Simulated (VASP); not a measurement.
Input of a VASP 6.6.1 run:

Contents of INCAR:

```
SYSTEM = W7C6
  ALGO = Normal
  EDIFF = 1E-7
  ENCUT = 520
  GGA = PE
  ISIF = 2
  ISMEAR = 1
  KPAR = 4
  LASPH = .True.
  LCHARG = .True.
  LREAL = .False.
  LVACPOTAV = .True.
  LVHAR = .True.
  LWAVE = .False.
  NELM = 100
  PREC = Accurate
  SIGMA = 0.1
```

KPOINTS

```
k-points
0
Gamma
  17 17 1
  0 0 0
```

Contents of POSCAR:

```
W7C6                                    
1.0
    2.9060000000      0.0000000000      0.0000000000
   -1.4530000000      2.5166698234      0.0000000000
    0.0000000000      0.0000000000     31.0220000000
  W               C             
     7     6
Direct
     0.0000000000000000    0.0000000000000000    0.2250820576366268
     1.0000000000000000    0.0000000000000000    0.3158497564098677
     0.0000000000000000    0.0000000000000000    0.4080107693754962
     0.0000000000000000    0.0000000000000000    0.5000000000000000
     0.0000000000000000    0.0000000000000000    0.5919892306245037
     0.0000000000000000    0.0000000000000000    0.6841502435901321
     0.0000000000000000    0.0000000000000000    0.7749179423633735
     0.3333333332999970    0.6666666667000030    0.2690345296585832
     0.3333333332999970    0.6666666667000030    0.3616208909530634
     0.3333333332999970    0.6666666667000030    0.4538634035734115
     0.3333333332999970    0.6666666667000030    0.5461365964265883
     0.3333333332999970    0.6666666667000030    0.6383791090469365
     0.3333333332999970    0.6666666667000030    0.7309654703414169
```

Potentials or basis: VASP PAW PBE potentials, release 64 (W_sv, C).

Run with:

```bash
$ cat potpaw_PBE.64/W_sv/POTCAR potpaw_PBE.64/C/POTCAR > POTCAR
$ mpirun -np 4 vasp_std > vasp.out
```

Task: Estimate the largest force.

Result: 0.003 eV/Å.

Task: Estimate the band gap on the k mesh.

Result: None (metal or under the smearing width).

Forces in eV/Å, atoms in the order of the input:
```
W    0.000  0.000 -0.001
W    0.000  0.000  0.001
W    0.000  0.000 -0.001
W    0.000  0.000  0.000
W    0.000  0.000  0.001
W    0.000  0.000 -0.001
W    0.000  0.000  0.001
C    0.000  0.000 -0.001
C    0.000  0.000  0.000
C    0.000  0.000  0.003
C    0.000  0.000 -0.003
C    0.000  0.000  0.000
C    0.000  0.000  0.001
```

Spin-orbit coupling is left out, which matters for the levels of W.

The VASP run behind this took 5.9 min (wall time) on 4 MPI ranks of AMD EPYC 9R45 (Zen 5). The host was shared, so the time is rough.
